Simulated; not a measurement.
## LuAs: from a first guess to the relaxed rocksalt type

First guess:

```xyz
2
Lattice="0.0000 2.8220 2.8220 2.8220 0.0000 2.8220 2.8220 2.8220 0.0000" Properties=species:S:1:pos:R:3 pbc="T T T"
Lu    0.0000    0.0000    0.0000
As    2.8220    2.8220    2.8220
```

All numbers below come from DFT, PBE, PAW with the program's default frozen-core files, scalar-relativistic.

Cell and atoms relax within the symmetry of the start on a 10×10×10 k mesh with 0.05 eV Fermi–Dirac smearing.

The start is built from a prototype, known or not as a phase of this compound; the cutoff is 420 eV.

No spin–orbit coupling, which matters for the heavy atoms here.

What is the pressure of the first guess?

2.32 GPa.

What does it relax to?

a = 5.697 Å, b = 5.697 Å, c = 5.697 Å, α = 90.00°, β = 90.00°, γ = 90.00° (conventional cell), 23.12 Å³ per atom:
```
CELL_PARAMETERS angstrom
0.00000 2.84865 2.84865
2.84865 0.00000 2.84865
2.84865 2.84865 0.00000
ATOMIC_POSITIONS crystal
Lu 0.00000 0.00000 0.00000
As 0.50000 0.50000 0.50000
```

How much energy does the relaxation release?

5 meV/atom.

Run time: the run behind this (2 atoms in its input) took 19 s of wall time on one thread (processor not recorded). The program was a development build.
